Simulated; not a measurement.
**Gradients and hyperfine constants around a point defect in PbS with Ni replacing Pb**

Defect: Ni replacing Pb, neutral cell, 54 atoms; a supercell of PbS (rock salt type, Fm-3m) built from a structure deposited in the COD, with the ions relaxed around the defect (PBE).

```cif
data_NiPb26S27
_symmetry_space_group_name_H-M 'Fm-3m'
_symmetry_Int_Tables_number 225
_cell_length_a 17.7945
_cell_length_b 17.7945
_cell_length_c 17.7945
_cell_angle_alpha 90.000
_cell_angle_beta 90.000
_cell_angle_gamma 90.000
loop_
_atom_site_label
_atom_site_type_symbol
_atom_site_symmetry_multiplicity
_atom_site_Wyckoff_symbol
_atom_site_fract_x
_atom_site_fract_y
_atom_site_fract_z
Ni Ni 4 a 0.0000 0.0000 0.0000
Pb2 Pb 48 h 0.1641 0.1641 0.0000
Pb5 Pb 32 f 0.3335 0.1665 0.1665
Pb15 Pb 24 e 0.5000 0.5000 0.3313
S28 S 32 f 0.1663 0.1663 0.1663
S30 S 24 e 0.5000 0.5000 0.1456
S32 S 48 i 0.5000 0.3345 0.3345
S41 S 4 b 0.5000 0.5000 0.5000
```

One atom of each set is listed; the run and its k-mesh use a cell of 54 atoms with edges of 12.58, 12.58, 12.58 Å.

Computed with an electronic-structure code: DFT, PBE+U (U = 6.0 eV on Ni d), plane waves and PAW, scalar-relativistic, collinear spin, 420 eV cutoff, Γ-centred 2×2×2 k-points, Fermi–Dirac smearing 0.01 eV. Start moments as typed (μB): 2 on each Ni, none on the rest.

Conventions: |V_zz| ≥ |V_yy| ≥ |V_xx|, η = (V_xx − V_yy)/V_zz, C_Q = eQV_zz/h.

Moments used: Q(61Ni) = 162.0 mb; Q(33S) = -69.40 mb. A dash for C_Q marks nuclei without such a moment.

A_iso = (2μ₀/3) g_e μB g_N μN ρ_s(0)/(2S h), the Fermi-contact part, from the all-electron spin density at the nucleus; none is given for heavy atoms that carry spin.

Question: What gradients do the nuclei at and around the defect feel?

Answer: The cell carries 2 unpaired electrons (S = 1).

| site | atoms alike | distance (Å) | V_zz (10²¹ V/m²) | η | C_Q (MHz) | m (μB) | A_iso (MHz) |
| --- | --- | --- | --- | --- | --- | --- | --- |
| Ni | 1 | 0.00 | 0.00 | – | 0 | 1.64 | 45.1 (61Ni) |
| S30 | 6 | 2.59 | 0.16 | 0.00 | -0.261 | 0.02 | 11.3 (33S) |
| Pb2 | 12 | 4.13 | 3.67 | 0.34 | – | 0.00 | -3.4 (207Pb) |
| S28 | 8 | 5.13 | 0.35 | 0.00 | -0.579 | 0.00 | 0.0 (33S) |
| Pb15 | 6 | 5.90 | 15.92 | 0.00 | – | 0.01 | 113.0 (207Pb) |
| S32 | 12 | 6.64 | 0.48 | 0.88 | -0.801 | 0.00 | 0.1 (33S) |
| Pb5 | 8 | 7.26 | -0.26 | 0.00 | – | 0.00 | 1.2 (207Pb) |
| S41 | 1 | 8.90 | 0.00 | – | 0 | 0.01 | 4.3 (33S) |

In the pure host every site is cubic and has no gradient, so all of these come from the defect and its images.

The impurity has 6 S at 2.59 Å.

The defect repeats with the cell of 54 atoms, so it feels its images. S32, Pb5 and S41 lie about as near to a second image as to the first, so V_zz and η there (zeros too) aren't those beside a lone defect. The relaxation keeps the site symmetry m-3m of the start, so the impurity can't leave its site; a start off the site could end lower. The program's search for a state of lower symmetry left a warning, so such a state may lie lower. Spin–orbit coupling is left out, which by the program's warning shifts gradients at and beside heavy atoms such as Pb by some per cent, and by up to a factor of two. With a gap of 0.5 eV on this mesh, small gradients can still move by 0.1 × 10²¹ V/m² or more as the k-mesh gets denser. Where η is near 1 the sign of V_zz means little. Semilocal functionals spread defect spins too far and underestimate core polarisation. Measured constants also hold orbital terms, which on transition-metal ions can be as large as the contact part and opposite in sign. On Ni A_iso is a small difference of large parts, and can be wrong severalfold and even in sign.

Hardware: 4 threads of Intel Xeon Platinum 8375C CPU @ 2.90GHz (Ice Lake) (x86_64; 48 cores open to the job, memory cap 10.0 GiB, no GPU), a shared host with a load of 0.6 a core. Wall time 3.6 min, CPU time 13 min, peak memory 8.7 GiB.
